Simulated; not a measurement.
Rocksalt AgBr, relaxed with r2SCAN in a plane-wave code: it is cubic, Fm-3m (No. 225); a = 5.785 Å in the conventional setting, 24.21 Å³ an atom. Ag has 6 Br at 2.89 Å; Br has 6 Ag at 2.89 Å. It was then strained (isotropic on every length). Unstrained, HSE06 gives 2.030 eV (L → Γ, 6×6×6 mesh), and the band edges keep their places in every row. Stress is positive in compression. Calculated for a static, non-magnetic cell.

```csv
strain (%),ln(V/V₀),"ΔE_g, HSE06 (eV)","Δpressure, r2SCAN (GPa)"
+1.0,+0.0299,+0.011,-1.25
+1.5,+0.0447,+0.018,-1.80
+2.83,+0.0837,+0.039,-3.05
```

Problem. Fit ΔE_g = a x + b x² to these rows by least squares, with x = ln(V/V₀).

Solution. The normal equations take Σx² = 9.898e-03, Σx³ = 7.024e-04, Σx⁴ = 5.387e-05, ΣxΔE = 4.398e-03 and Σx²ΔE = 3.190e-04, and give a = +0.32 eV, b = +1.7 eV; the largest residual is 0.000 eV. a is the volume deformation potential of this gap.

Problem. Fit the change of pressure in the same way.

Solution. Δpressure = -44.7 x + (99) x² GPa. So B₀ = 44.7 GPa and B′ ≈ 2 × 99/44.7 = 4.4; two terms over so wide a range bias B₀ by a few per cent and B′ by more; the gap's pressure coefficient at zero is −a/B₀ = -7 meV/GPa, with HSE06's a and r2SCAN's B₀.

Problem. Predict the withheld row at +2.0 % (x = +0.0594).

Solution. ΔE_g ≈ +0.32 × (+0.0594) + (1.7) × (+0.0594)² = +0.025 eV, and Δpressure ≈ -2.31 GPa. The runs give +0.025 eV and -2.30 GPa, off by 0.000 eV and +0.01 GPa.

Spin-orbit coupling is left out.

The meshes of the hybrids are coarse, so their gaps aren't converged to the digits shown.

Wall-clock times with 2 atoms in the input: r2SCAN single point (5 runs), 1.6 to 9.2 s each; HSE06 single point (5 runs), 26 s to 4.4 min each. They ran on 2 to 4 threads (processor not recorded). Launch command of the longest: `dft run input.yaml --threads 2 --pin off --max-ram 2211MiB --backend cpu --events-out ev --progress --plain --runs-dir out`. Each time covers all that its run computed. The program was a development build.
